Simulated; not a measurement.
Structure optimisation: antimony, simple cubic

These are results of DFT, RPBE, plane waves (420 eV) with PAW, scalar-relativistic, not measurements. The PAW files were generated under PBE, with cores re-solved for the functional.

k-point mesh 10×10×10, Fermi-Dirac smearing 0.1 eV, no spin polarisation. Cell and atoms relax.

Starting structure:

```cif
data_structure
_symmetry_space_group_name_H-M 'P 1'
_symmetry_Int_Tables_number 1
_cell_length_a 3.0849
_cell_length_b 3.0849
_cell_length_c 3.0849
_cell_angle_alpha 90.000
_cell_angle_beta 90.000
_cell_angle_gamma 90.000
_cell_volume 29.36
loop_
_atom_site_label
_atom_site_type_symbol
_atom_site_fract_x
_atom_site_fract_y
_atom_site_fract_z
_atom_site_occupancy
Sb1 Sb 0.00000 0.00000 0.00000 1
```

Task: The pressure at the start is 2.5 GPa. By how much does the volume change?

Result: From 29.36 to 30.66 Å³ per atom, 4.4 %. The final cell has a = 3.130 Å.

Task: How much energy does the relaxation gain?

Result: 9.7 meV per atom.

Path of the relaxation (the plane waves are chosen anew near the end, which can shift the energy a little):

```json
{"step": "0", "E − E(final) (meV/atom)": "9.69", "V (Å³/atom)": "29.357", "P (GPa)": "2.49", "max force (eV/Å)": "0.000"}
{"step": "1", "E − E(final) (meV/atom)": "2.41", "V (Å³/atom)": "31.294", "P (GPa)": "-1.01", "max force (eV/Å)": "0.000"}
{"step": "2", "E − E(final) (meV/atom)": "0.27", "V (Å³/atom)": "30.711", "P (GPa)": "-0.09", "max force (eV/Å)": "0.000"}
{"step": "3", "E − E(final) (meV/atom)": "0.25", "V (Å³/atom)": "30.661", "P (GPa)": "0.00", "max force (eV/Å)": "0.000"}
{"step": "4", "E − E(final) (meV/atom)": "0.00", "V (Å³/atom)": "30.661", "P (GPa)": "-0.01", "max force (eV/Å)": "0.000"}
```

Cost: the RPBE relaxation behind this needed 9.5 s (wall time) on 2 threads of AMD EPYC 7571. Command: `dft run input.yaml --threads 2 --pin off --max-ram 5120MiB --backend cpu --events-out ev --progress --plain --runs-dir out`. The host was shared with other jobs. The program was a development build.
